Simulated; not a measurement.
Here is a calculation.

The input input:

```
crystal:
  lattice:
    - [0.0, 3.17383, 3.17383]
    - [3.17383, 0.0, 3.17383]
    - [3.17383, 3.17383, 0.0]
  atoms:
    - { symbol: Ge, position: [0.0, 0.0, 0.0] }
    - { symbol: Se, position: [0.75, 0.75, 0.75] }
hamiltonian:
  xc: hse06
  pseudopotentials: { kind: paw }
kpoints:
  mp_grid: { grid: [4, 4, 4] }
scf:
  occupations: { method: fermi_dirac, width: 0.05 }
output:
  forces: true
  stress: true
  eigenvalues: true
relax:
  f_tol: 0.01
  max_steps: 40
  cell: { stress_tol: 0.05 }
```

(1) Predict the space group after relaxing (to 0.05 Å).

(2) Estimate the relaxed volume.

Answers

(1) F-43m (No. 216).

(2) 31.04 Å³/atom.

Caveat: the k mesh is coarse (spacing up to 0.43 Å⁻¹), so the values aren't converged, least of all with exact exchange; the PAW data sets come from PBE, with cores solved anew for the run's functional, which leaves a small shift of forces and pressure.

Cost: the HSE06 cell relaxation behind this (2 atoms in its input) needed 21 s on one NVIDIA H100 GPU, with 2 threads of AMD EPYC 7R13 (Zen 3). The host was shared with other jobs. The program was a development build.
